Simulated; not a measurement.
Method: DFT PBE, scalar-relativistic, plane waves, PAW. Settings: cutoff 420 eV, Γ-centred meshes spaced at most about 0.3 Å⁻¹, and about 0.25 Å⁻¹ or finer for metals (2π included), Gaussian smearing. No spin polarisation.

All energies are static (0 K, no zero-point motion).

Two relaxed structures of CaGe4:

A.

```
Ca Ge
1.0
    -3.46650    3.46650    2.56795
     3.46650   -3.46650    2.56795
     3.46650    3.46650   -2.56795
Ca Ge
1 4
Direct
  0.00000 0.00000 0.00000
  0.69113 0.69113 0.38226
  0.30887 0.30887 0.61774
  0.30887 0.69113 0.00000
  0.69113 0.30887 0.00000
```

B.

```
Ca Ge
1.0
     4.21279    0.00000    0.00000
     0.00000    5.94374    0.00000
     0.00000    0.00000    4.52188
Ca Ge
1 4
Direct
  0.50000 0.50000 0.55554
  0.00000 0.70886 0.05306
  0.50000 0.00000 0.91202
  0.00000 0.29114 0.05306
  0.00000 0.00000 0.50883
```

Question: Which would you expect to be lower, and how large is the difference?

Answer: They are level within the accuracy (4 meV/atom apart, with B the lower in these runs). A has space group I4/mmm (No. 139), 24.7 Å³/atom and no gap on its mesh; B has space group Pmm2 (No. 25), 22.6 Å³/atom and no gap. Counting Ge atoms around Ca (those within 1.25 times the shortest such distance or 1.15 times the sum of covalent radii), A has Ca 12 and B has Ca 14. B holds Ge–Ge pairs (shortest 2.48 Å); in A the shortest Ge–Ge distance is 2.65 Å, near bonding range too. Both come from invented guesses.

The k mesh leaves some 4 meV/atom of noise in the energy of each metallic cell. Cells relaxed within their symmetry can be saddle points.
